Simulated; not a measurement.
# Cu2S: a single-point run

The task is a single-point run on Cu2S. The structure is shown as the input types it.

Program: an electronic-structure code. Level of theory: DFT, PBE, PAW with the program's default frozen-core files, scalar-relativistic. These are calculated values, not measurements.

### Step 1. The system as given

It takes space group Fm-3m (No. 225, cubic). Conventional cell: a = 5.577 Å, b = 5.577 Å, c = 5.577 Å, α = 90.00°, β = 90.00°, γ = 90.00°. Cu (site symmetry -43m) is surrounded by 4 S at 2.42 Å. Around S (site symmetry m-3m) lie 8 Cu at 2.42 Å.

As a file:

```
CELL_PARAMETERS angstrom
0.00000 2.78870 2.78870
2.78870 0.00000 2.78870
2.78870 2.78870 0.00000
ATOMIC_POSITIONS crystal
Cu 0.75000 0.75000 0.75000
Cu 0.25000 0.25000 0.25000
S 0.00000 0.00000 0.00000
```

### Step 2. Input and run

File input.yaml:

```yaml
crystal:
  lattice:
    - [0.0, 2.7887032214, 2.7887032214]
    - [2.7887032214, 0.0, 2.7887032214]
    - [2.7887032214, 2.7887032214, 0.0]
  atoms:
    - { symbol: Cu, position: [0.75, 0.75, 0.75] }
    - { symbol: Cu, position: [0.25, 0.25, 0.25] }
    - { symbol: S, position: [0.0, 0.0, 0.0] }
kpoints:
  mp_grid: { grid: [11, 11, 11] }
scf:
  occupations: { method: fermi_dirac, width: 0.05 }
  convergence: { dr2_threshold: 1.0e-16 }
  max_iter: 60
hamiltonian:
  xc: pbe
  pseudopotentials: { kind: paw }
output:
  forces: true
  stress: true
  eigenvalues: true
  populations: true
```

Started as:

```bash
$ dft run input.yaml --threads 1 --pin off --max-ram 3072MiB --backend cpu --events-out ev --progress --plain --runs-dir out
```

**Question.** How will this run end, and is anything wrong with its input?

The program finished normally. That alone doesn't make the input a sound one.

Look at the input: scf.convergence.dr2_threshold is 1.0e-16. The risk: threshold needlessly tight. Once met, so tight a threshold does no harm; it costs cycles.

The test: delete scf.convergence.dr2_threshold (the default then holds).

Time and hardware: of two timed runs behind this (inputs of 3 atoms), the shorter needed 3 s of wall time and the longer 3.6 s, on one thread of Intel Xeon Platinum 8488C (Sapphire Rapids). The hosts were shared with other jobs. The program was a development build.
